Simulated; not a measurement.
Method: DFT PBE, scalar-relativistic, plane waves, PAW. Cutoff 420 eV, Γ-centred meshes of about 0.25 Å⁻¹ or finer for metals and 0.3 Å⁻¹ for insulators (2π included), Gaussian smearing. No spin polarisation.

All energies are static (0 K, no zero-point motion).

Two forms of ScIn₂Sb₃ were relaxed alike.

A.

```yaml
crystal:
  lattice:
    - [2.05857, -8.93009, 0.00000]
    - [2.05857, 8.93009, 0.00000]
    - [0.00000, 0.00000, 4.58415]
  atoms:
    - { symbol: Sc, position: [0.00000, 0.00000, 0.00000] }
    - { symbol: In, position: [0.17990, 0.82010, 0.50000] }
    - { symbol: In, position: [0.82010, 0.17990, 0.50000] }
    - { symbol: Sb, position: [0.50000, 0.50000, 0.50000] }
    - { symbol: Sb, position: [0.37125, 0.62875, 0.00000] }
    - { symbol: Sb, position: [0.62875, 0.37125, 0.00000] }
```

B.

```yaml
crystal:
  lattice:
    - [4.55635, 0.00000, 0.00000]
    - [-2.27817, 3.94591, 0.00000]
    - [0.00000, 0.00000, 11.14591]
  atoms:
    - { symbol: Sc, position: [0.00000, 0.00000, 0.19187] }
    - { symbol: In, position: [0.00000, 0.00000, 0.90087] }
    - { symbol: In, position: [0.66667, 0.33333, 0.55350] }
    - { symbol: Sb, position: [0.33333, 0.66667, 0.02284] }
    - { symbol: Sb, position: [0.00000, 0.00000, 0.64785] }
    - { symbol: Sb, position: [0.66667, 0.33333, 0.30007] }
```

Question: Which is lower in energy, and by how much?

Answer: B is lower, by 27 meV/atom. A has space group Cmmm (No. 65), 28.1 Å³/atom and no gap on its mesh; B has space group P3m1 (No. 156), 33.4 Å³/atom and a gap of 0.08 eV. Counting Sb atoms around In and Sc (those within 1.25 times the shortest such distance or 1.15 times the sum of covalent radii, 1.27 where that leaves under three; a plus sign parts nearer from farther groups), A has Sc 8, In 4+2 and B has Sc 3+3, In 4. The lower one is the more open, so pressure narrows the difference. In A, around Sc lie 8 Sb at 3.08–3.09 Å; In is surrounded by 4 Sb at 3.21 Å, 2 In at 3.24 Å and 2 Sb at 3.82 Å; Sb on a site of symmetry mmm has 4 Sc at 3.08 Å and 4 Sb at 3.25 Å; 1 more site not described. In B, around Sc lie 3 Sb at 2.89 Å, 3 Sb at 3.24 Å and 1 In at 3.24 Å; In on its first site is surrounded by 4 Sb at 2.82–2.96 Å and 1 Sc at 3.24 Å; around Sb on its first site lie 3 In at 2.96 Å and 3 Sc at 3.24 Å; 3 more sites not described. Both come from trial cells of a structure search.

For metals, differences of a few meV/atom aren't resolved. These runs have no spin–orbit coupling, which can matter for Sb. Trial moments fell under 0.15 μB along the way in Cmmm; another start might hold them. Small gaps are read on the mesh alone, and bands can cross between its points. With atoms moved at random, B came back. A had no clear such test and can be a saddle point.

Wall time of the runs, where recorded: PBE single point (6 atoms), 13 s on one thread; PBE cell relaxation (2 runs, 6 atoms), 2 to 3.1 min each on one thread; PBE phonon run, 11 min on 3 threads. They ran on AMD EPYC 9R45 (Zen 5). Launch command of the longest: `dft run input.yaml --threads 3 --pin off --max-ram 7680MiB --backend cpu --events-out ev --progress --plain --runs-dir out`. This isn't a like-for-like benchmark. The hosts were shared with other jobs. The program was a development build.
